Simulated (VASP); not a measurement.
# ZrH (P4/mmm) in VASP: relaxation of cell and atoms with PBE

Aim: the relaxation of cell and atoms of ZrH with PBE.

Program: VASP 6.6.1. These are calculated values, not measurements. Logs are shortened: lines on timing, memory, paths and dates and some standing lists are left out, and cuts for length are marked.

## 1. The crystal as given

The structure is tetragonal, space group P4/mmm (No. 123). The conventional cell has a = 3.167 Å, b = 3.167 Å, c = 3.017 Å, α = 90.00°, β = 90.00°, γ = 90.00°. Around Zr (site symmetry 4/mmm) lie 4 H at 2.24 Å. H (site symmetry 4/mmm) has 4 Zr at 2.24 Å as nearest neighbours.

The cell was built by a generator and needn't be a form met in nature.

## 2. Relaxation of cell and atoms, PBE

INCAR

```
PREC = Normal ; ENCUT = 520
EDIFF = 1E-4 ; ISMEAR = 0
SIGMA = 0.15 ; LREAL = F
LASPH = T ; NELM = 60
ALGO = Fast ; ISIF = 3
LWAVE = F ; LCHARG = F
GGA = PE ; IBRION = 2
NSW = 24 ; EDIFFG = -0.08
```

KPOINTS

```
regular mesh
0
Gamma
  7 7 7
```

POSCAR

```
ZrH
1.0
    3.1669495400      0.0000000000      0.0000000000
    0.0000000000      3.1669495400      0.0000000000
    0.0000000000      0.0000000000      3.0166093900
Zr H
1 1
Direct
    0.0000000000      0.0000000000      0.0000000000
    0.5000000000      0.5000000000      0.0000000000
```

Potentials or basis: VASP PAW PBE potentials, release 64 (Zr_sv, H).

Launch:

```bash
cat potpaw_PBE.64/Zr_sv/POTCAR potpaw_PBE.64/H/POTCAR > POTCAR
mpirun -np 1 vasp_std > vasp.out
```

OUTCAR:

```text
PREC = Normal
   ENCUT = 520
   EDIFF = 1E-4
   ISMEAR = 0
   LREAL = F
   LASPH = T
   NELM = 60
   ISIF = 3
   GGA = PE
   IBRION = 2
   NSW = 24
   EDIFFG = -0.08

 ion  position               nearest neighbor table
   1  0.000  0.000  0.000-   2 2.24   2 2.24   2 2.24   2 2.24
   2  0.500  0.500  0.000-   1 2.24   1 2.24   1 2.24   1 2.24

  LATTYP: Found a simple tetragonal cell.
 ALAT       =     3.1669495400
 C/A-ratio  =     0.9525284037

  Lattice vectors:

 A1 = (   3.1669495400,   0.0000000000,   0.0000000000)
 A2 = (   0.0000000000,   3.1669495400,   0.0000000000)
 A3 = (   0.0000000000,   0.0000000000,   3.0166093900)

Analysis of symmetry for initial positions (statically):
=====================================================================
 Subroutine PRICEL returns:
 Original cell was already a primitive cell.

 Routine SETGRP: Setting up the symmetry group for a
 simple tetragonal supercell.

 Subroutine GETGRP returns: Found 16 space group operations
 (whereof 16 operations were pure point group operations)
 out of a pool of 16 trial point group operations.

The static configuration has the point symmetry D_4h.

Analysis of symmetry for dynamics (positions and initial velocities):
=====================================================================
 Subroutine PRICEL returns:
 Original cell was already a primitive cell.

 Routine SETGRP: Setting up the symmetry group for a
 simple tetragonal supercell.

 Subroutine GETGRP returns: Found 16 space group operations
 (whereof 16 operations were pure point group operations)
 out of a pool of 16 trial point group operations.

The dynamic configuration has the point symmetry D_4h.

 Subroutine INISYM returns: Found 16 space group operations
 (whereof 16 operations are pure point group operations),
 and found     1 'primitive' translations

----------------------------------------------------------------------------------------

                                     Primitive cell

  volume of cell :      30.2553

  direct lattice vectors                    reciprocal lattice vectors
     3.166949540  0.000000000  0.000000000     0.315761267  0.000000000  0.000000000
     0.000000000  3.166949540  0.000000000     0.000000000  0.315761267  0.000000000
     0.000000000  0.000000000  3.016609390     0.000000000  0.000000000  0.331498007

  length of vectors
     3.166949540  3.166949540  3.016609390     0.315761267  0.315761267  0.331498007

  position of ions in fractional coordinates (direct lattice)
     0.000000000  0.000000000  0.000000000
     0.500000000  0.500000000  0.000000000

  ion indices of the primitive-cell ions
   primitive index   ion index
                 1           1
                 2           2

----------------------------------------------------------------------------------------

 KPOINTS: regular mesh

Automatic generation of k-mesh.
 Grid dimensions read from file:
 generate k-points for:    7    7    7

 Generating k-lattice:

  Cartesian coordinates                     Fractional coordinates (reciprocal lattice)
     0.045108752  0.000000000  0.000000000     0.142857143  0.000000000  0.000000000
     0.000000000  0.045108752  0.000000000     0.000000000  0.142857143  0.000000000
     0.000000000  0.000000000  0.047356858     0.000000000  0.000000000  0.142857143

  Length of vectors
     0.045108752  0.045108752  0.047356858

  Shift w.r.t. Gamma in fractional coordinates (k-lattice)
     0.000000000  0.000000000  0.000000000

 Subroutine IBZKPT returns following result:
 ===========================================

 Found     40 irreducible k-points:

 Following reciprocal coordinates:
            Coordinates               Weight
  0.000000  0.000000  0.000000      1.000000
  0.142857  0.000000  0.000000      4.000000
  0.285714  0.000000  0.000000      4.000000
  0.428571  0.000000  0.000000      4.000000
  0.142857  0.142857  0.000000      4.000000
  0.285714  0.142857  0.000000      8.000000
[... 16 lines left out ...]
  0.285714  0.000000  0.285714      8.000000
  0.428571  0.000000  0.285714      8.000000
 [... further k-points ...]
   k-points           NKPTS =     40   k-points in BZ     NKDIM =     40   number of bands    NBANDS=     10
   number of dos      NEDOS =    301   number of ions     NIONS =      2
   total plane-waves  NPLWV =   5832
   dimension x,y,z NGX =    18 NGY =   18 NGZ =   18
   dimension x,y,z NGXF=    36 NGYF=   36 NGZF=   36
   ions per type =               1   1
   NGX,Y,Z   is equivalent  to a cutoff of   9.45,  9.45,  9.92 a.u.
   NGXF,Y,Z  is equivalent  to a cutoff of  18.90, 18.90, 19.84 a.u.
 SYSTEM =  unknown system
   PREC   = normal    normal or accurate (medium, high low for compatibility)
   ISTART =      0    job   : 0-new  1-cont  2-samecut
   ICHARG =      2    charge: 1-file 2-atom 10-const
   ISPIN  =      1    spin polarized calculation?
   LNONCOLLINEAR =      F non collinear calculations
   LSORBIT =      F    spin-orbit coupling
   LASPH  =      T    aspherical Exc in radial PAW
   ENCUT  =  520.0 eV  38.22 Ry    6.18 a.u.   5.89  5.89  5.61*2*pi/ulx,y,z
   NELM   =     60;   NELMIN=  2; NELMDL= -5     # of ELM steps
   EDIFF  = 0.1E-03   stopping-criterion for ELM
   LREAL  =      F    real-space projection
   EDIFFG = -.8E-01   stopping-criterion for IOM
   NSW    =     24    number of steps for IOM
   IBRION =      2    ionic relax: 0-MD 1-quasi-New 2-CG
   NFREE  =      1    steps in history (QN), initial steepest desc. (CG)
   ISIF   =      3    stress and relaxation
   ISYM   =      2    0-nonsym 1-usesym 2-fastsym
   POTIM  = 0.5000    time-step for ionic-motion
   TEBEG  =    0.0;   TEEND  =   0.0 temperature during run
   PSTRESS=    0.0 pullay stress
   NELECT =      13.0000    total number of electrons
   NUPDOWN=      -1.0000    fix difference up-down
   EMIN   =  10.00;   EMAX   =-10.00  energy-range for DOS
   EFERMI =   0.00;   METHOD = LEGACY
   ISMEAR =     0;   SIGMA  =   0.15  broadening in eV -4-tet -1-fermi 0-gaus
   EFERMI_NEDOS =   21; number of points for ismear=-14 and -15
   IALGO  =     68    algorithm
   IMIX   =      4    mixing-type and parameters
     AMIX     =   0.40;   BMIX     =  1.00
     AMIX_MAG =   1.60;   BMIX_MAG =  1.00
  volume/ion in A,a.u.               =      15.13       102.09
  Fermi-wavevector in a.u.,A,eV,Ry     =   1.235347  2.334467 20.763596  1.526081
  Thomas-Fermi vector in A             =   2.370000
   LORBIT       =      0    0 simple, 1 ext, 2 COOP (PROOUT), +10 PAW based schemes
   GGA     = PE    functional components
   LHFCALC =     F    Hartree Fock is set to
   AEXX    =    0.0000 exact exchange contribution
   IVDW    =     0    specifies the selected vdW correction
   LEPSILON=     F    determine dielectric tensor
   LRPA    =     F    only Hartree local field effects (RPA)
 conjugate gradient relaxation of ions
 non-spin polarized calculation
 RMM-DIIS sequential band-by-band and
 Gauss-broadening in eV      SIGMA  =   0.15
  energy-cutoff  :      520.00
  volume of cell :       30.26
 maximum number of plane-waves:       828
   NGX = 11   NGY = 11   NGZ = 11

--------------------------------------- Ionic step        1  -------------------------------------------

 number of electron      13.0000000 magnetization

 Free energy of the ion-electron system (eV)
  ---------------------------------------------------
  ext. energy  EPLUGINS =         0.00000000
  ---------------------------------------------------
  free energy    TOTEN  =       -11.66244453 eV

  energy without entropy =      -11.64217967  energy(sigma->0) =      -11.65231210

------------------------ aborting loop because EDIFF is reached ----------------------------------------

  FORCE on cell =-STRESS in cart. coord.  units (eV):
  Direction    XX          YY          ZZ          XY          YZ          ZX
  --------------------------------------------------------------------------------------
  -------------------------------------------------------------------------------------
  Total       -2.3733853     -2.3733853      0.1202270      0.0000000      0.0000000     -0.0000000
  in kB     -125.6832675   -125.6832675      6.3666556      0.0000000      0.0000000     -0.0000000
  external PRESSURE =     -81.6666265 kB  Pullay stress =       0.0000000 kB
[... 201 lines left out ...]
  energy  without entropy=      -11.7685348263  energy(sigma->0) =      -11.78070887

--------------------------------------- Ionic step        7  -------------------------------------------

 number of electron      12.9999999 magnetization

 Free energy of the ion-electron system (eV)
  ---------------------------------------------------
  ext. energy  EPLUGINS =         0.00000000
  ---------------------------------------------------
  free energy    TOTEN  =       -11.79485501 eV

  energy without entropy =      -11.76992952  energy(sigma->0) =      -11.78239227

 E-fermi :   7.1074     XC(G=0): -10.6080

 val. band max:        7.0674863577   @ k =   0.4286   0.2857   0.1429
 cond. band min:       7.1155172817   @ k =   0.4286   0.1429   0.1429
 fundamental gap:      0.0480309239
 Fermi energy:         7.1073862292

 k-point     1 :       0.0000    0.0000    0.0000
  band No.  band energies     occupation
      1     -41.5158      2.00000
      2     -19.1632      2.00000
      3     -19.1178      2.00000
      4     -19.1178      2.00000
      5      -0.4220      2.00000
      6       5.1242      2.00000
      7       5.6840      2.00000
      8      11.9997      0.00000
      9      11.9997      0.00000
     10      12.0236      0.00000
[... 287 lines left out ...]
 k-point    24 :       0.4286    0.0000    0.2857
  band No.  band energies     occupation
      1     -41.3766      2.00000
      2     -19.9878      2.00000
      3     -19.4952      2.00000
      4     -18.9969      2.00000
      5       3.2397      2.00000
      6       5.9580      2.00000
      7       6.4886      2.00000
      8       8.6835      0.00000
      9       9.3517      0.00000
     10      10.9601      0.00000

 [... further k-points ...]

------------------------ aborting loop because EDIFF is reached ----------------------------------------

  FORCE on cell =-STRESS in cart. coord.  units (eV):
  Direction    XX          YY          ZZ          XY          YZ          ZX
  --------------------------------------------------------------------------------------
  -------------------------------------------------------------------------------------
  Total       -0.0653932     -0.0653932      0.0218421      0.0000000     -0.0000000      0.0000000
  in kB       -3.7344302     -3.7344302      1.2473456      0.0000000     -0.0000000      0.0000000
  external PRESSURE =      -2.0738382 kB  Pullay stress =       0.0000000 kB
[... 17 lines left out ...]
  FREE ENERGIE OF THE ION-ELECTRON SYSTEM (eV)
  ---------------------------------------------------
  free  energy   TOTEN  =       -11.7948550132 eV

  energy  without entropy=      -11.7699295247  energy(sigma->0) =      -11.78239227

 reached required accuracy - stopping structural energy minimisation
```

Wall time 20 s (1 thread of Intel Xeon Platinum 8559C (Emerald Rapids), shared host); peak memory 0.13 GiB.

What came out:

```yaml
Free_energy: -11.7949 eV
Relaxed_volume: 14.03 Å³/atom
Relaxed_cell: a = 3.010 Å, b = 3.010 Å, c = 3.097 Å, α = 90.00°, β = 90.00°, γ = 90.00°
Space_group_after_relaxing_to_0.05_Å: P4/mmm (No. 123)
Energy_gained_by_relaxing: 66.2 meV/atom
Ionic_steps: 7
Pressure_after_relaxing: -0.2 GPa
Band_gap_on_the_k_mesh: none (metal or under the smearing width)
```

The path:
| step | energy change (eV) | largest force (eV/Å) | pressure (GPa) | volume (Å³) |
| --- | --- | --- | --- | --- |
| 1 | 0.0000 | 0.0000 | -8.17 | 30.26 |
| 2 | -0.1233 | 0.0000 | 2.29 | 26.97 |
| 3 | -0.1264 | 0.0000 | 1.36 | 27.33 |
| 4 | -0.1265 | 0.0000 | 1.15 | 27.41 |
| 5 | -0.1263 | 0.0000 | 0.79 | 27.50 |
| 6 | -0.1304 | 0.0000 | 0.15 | 27.76 |
| 7 | -0.1324 | 0.0000 | -0.21 | 28.06 |

Final structure:
```
Zr H
1.0
     3.00966    0.00000    0.00000
     0.00000    3.00966    0.00000
     0.00000    0.00000    3.09731
Zr H
1 1
Direct
  0.00000 0.00000 0.00000
  0.50000 0.50000 0.00000
```

Caveat: the relaxation stopped at a loose force limit of 0.08 eV/Å, so its end isn't a converged minimum.
